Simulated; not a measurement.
**Two states of AlFe$_{3}$**

```
Fe Al
1.0
     3.63356    0.10970   -0.05184
     0.10970    3.57531    0.03413
    -0.05184    0.03413    3.60192
Fe Al
3 1
Direct
  0.98929 0.45902 0.50799
  0.47872 0.00085 0.49051
  0.49898 0.49410 0.99406
  0.01083 0.01826 0.99251
```

The numbers come from plane-wave PAW DFT: LDA, 420 eV, 5×5×5 (shifted by 0.5, 0.5, 0.5 steps) k points, fermi-dirac occupations (width 0.1 eV). Nothing was relaxed.

State A: Fe1 down, Fe2 down, Fe3 down (collinear spin). State B: no moments (no spin polarisation).

Compare the two self-consistent states.

State A is lower by 187.1 meV an atom at zero smearing; in free energy at this smearing B lies +162.0 meV an atom from A.

| state | free energy (meV/atom) | largest moment in a small sphere (μB) | net moment (μB/cell) | gap on mesh (eV) | pressure (GPa) | largest force (eV/Å) |
| --- | --- | --- | --- | --- | --- | --- |
| A | 0.0 | 2.10 | 6.25 | metal | -6.0 | 1.89 |
| B | 162.0 | 0.00 | 0.00 | metal | -18.4 | 1.52 |

Origin: a cell with some sites substituted, so it need not be a known compound. Caveats: the k mesh is coarse if the cell is a metal; atoms or cell far from equilibrium.

Run times: of two timed runs behind this (inputs of 4 atoms), the shorter took 59 s of wall time and the longer 81 s, on one thread (processor not recorded). The program was a development build.
